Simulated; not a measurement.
## Calculated with an electronic-structure code: CaTl, relaxation

The input file (plane waves):

```yaml
crystal:
  lattice:
    - [3.814937, 0.0, 0.0]
    - [0.0, 3.814937, 0.0]
    - [0.0, 0.0, 3.814937]
  atoms:
    - { symbol: Tl, position: [0.5, 0.5, 0.5] }
    - { symbol: Ca, position: [0.0, 0.0, 0.0] }
  symmetry: { tolerance: 0.0003 }
kpoints:
  mp_grid: { grid: [9, 9, 9], shift: [0, 0, 0] }
magnetization:
  spin_polarized: false
scf:
  occupations: { method: fermi_dirac }
  lower_state_search: "off"
hamiltonian:
  pseudopotentials: { kind: paw }
  xc: pbesol
basis:
  ecutwfc: 420
  fft_grid_basis: typed
relax:
  max_steps: 40
  cell: { p_target: 0.0 }
  f_tol: 0.03
output:
  forces: true
  stress: true
  eigenvalues: true
  bader: true
  populations: true
  elf: true
  write_potential: true
  volumetric_format: npy
  dos:
    e_range: [-12, 8]
    de: 0.05
    projected: { site_lists: { Ca: [Ca], Tl: [Tl] } }
  write_density: true
checkpoint:
  read: saved_state
```

The command:

```bash
dft run input.yaml --threads 2 --pin off --max-ram 2560MiB --backend cpu --events-out ev --progress --plain --runs-dir out
```

Origin of the cell: a known structure type with other elements, at an estimated volume, so it need not be a known compound.

The smearing width isn't typed, so it takes its default of 0.1 eV.

The saved state is a converged single point of the same cell.

Steps («new basis» is an SCF on plane waves selected anew at the same cell):

```json
{"step": "1", "ΔF (meV/atom)": "0.0", "max force component (eV/Å)": "0.000", "P (GPa)": "0.34", "volume (Å³)": "55.52", "SCF iterations": "5", "step was": "accepted"}
{"step": "2", "ΔF (meV/atom)": "-0.2", "max force component (eV/Å)": "0.000", "P (GPa)": "0.05", "volume (Å³)": "55.97", "SCF iterations": "4", "step was": "accepted"}
{"step": "3", "ΔF (meV/atom)": "-0.3", "max force component (eV/Å)": "0.000", "P (GPa)": "0.05", "volume (Å³)": "55.97", "SCF iterations": "5", "step was": "new basis"}
```

Before:

Space group Pm-3m (No. 221); the run's cell has a = 3.815 Å, b = 3.815 Å, c = 3.815 Å, α = 90.00°, β = 90.00°, γ = 90.00°. Shortest distances: Ca–Tl 3.30 Å.

After:

Space group Pm-3m (No. 221); the run's cell has a = 3.825 Å, b = 3.825 Å, c = 3.825 Å, α = 90.00°, β = 90.00°, γ = 90.00°. Shortest distances: Ca–Tl 3.31 Å.

```yaml
crystal:
  lattice:
    - [3.82510, 0.00000, 0.00000]
    - [0.00000, 3.82510, 0.00000]
    - [0.00000, 0.00000, 3.82510]
  atoms:
    - { symbol: Tl, position: [0.50000, 0.50000, 0.50000] }
    - { symbol: Ca, position: [0.00000, 0.00000, 0.00000] }
```

| Property | Result |
| --- | --- |
| Free energy lowered by | 0.3 meV/atom |
| Volume change | 0.80 % |
| Final pressure | 0.05 GPa |
| Relaxation steps listed | 3 |
| Formation energy (elements under the same functional, gases as molecules, uncorrected) | -0.499 eV/atom |

Caveats: no moments, though an odd count or open d shells may carry them; no spin-orbit coupling, though heavy elements are present; the relaxation held the start's symmetry, so the end may be a saddle point.

It ran for 6.6 s on 2 threads of Arm Neoverse V1 (shared host), peak memory 0.34 GiB, from a saved density.
